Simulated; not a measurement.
**SiO2: rattling a relaxed structure**

The structure comes from a generated guess, relaxed at this level; another structure or a mixture of phases may lie lower.

Computed with DFT PBE+D3(BJ), scalar-relativistic, plane waves, PAW. Plane waves to 420 eV, a k mesh through Γ of 8×8×6 on the computed 6-atom cell and Gaussian smearing (0.02 eV); no spin polarisation.

The cell below (6 atoms, space group Cmcm (No. 63)) is relaxed within its symmetry.

```yaml
crystal:
  lattice:
    - [1.44196, -5.77036, 0.00000]
    - [1.44196, 5.77036, 0.00000]
    - [0.00000, 0.00000, 3.56068]
  atoms:
    - { symbol: Si, position: [0.90775, 0.09225, 0.75000] }
    - { symbol: Si, position: [0.09225, 0.90775, 0.25000] }
    - { symbol: O, position: [0.94180, 0.05820, 0.25000] }
    - { symbol: O, position: [0.33874, 0.66126, 0.75000] }
    - { symbol: O, position: [0.05820, 0.94180, 0.75000] }
    - { symbol: O, position: [0.66126, 0.33874, 0.25000] }
```

For the test a repeat of it with 12 atoms (edges 3.56, 5.77, 5.95 Å) was strained at random (σ = 1.5 % a component), the atoms were moved at random (σ = 0.10 Å), and all was relaxed again on a coarse 4×4×2 mesh (in the run’s order of axes) with 0.10 eV smearing, with no symmetry imposed.

**Question.** Is the structure stable against such a distortion?

**Answer.** It returns, within 1 meV/atom of the unmoved cell on that mesh and with the same symmetry when read at 0.1 Å (C2/m at 0.01 Å, so small strains and shifts remain). No instability shows in this cell; modes of other wave vectors, which need another repeat, aren't tested.

Wall times, where recorded: PBE+D3(BJ) single point (12 atoms), 4.8 s; PBE+D3(BJ) cell relaxation (2 runs, 6 to 12 atoms), 49 to 54 s each. They ran on one thread of Intel Xeon Platinum 8259CL (Skylake/Cascade Lake). Launch command: `dft run input.yaml --threads 1 --pin off --max-ram 2560MiB --backend cpu --events-out ev --progress --plain --runs-dir out`. The times give a sense of scale, and aren't a controlled comparison. The hosts were shared, so the times are rough. The program was a development build.
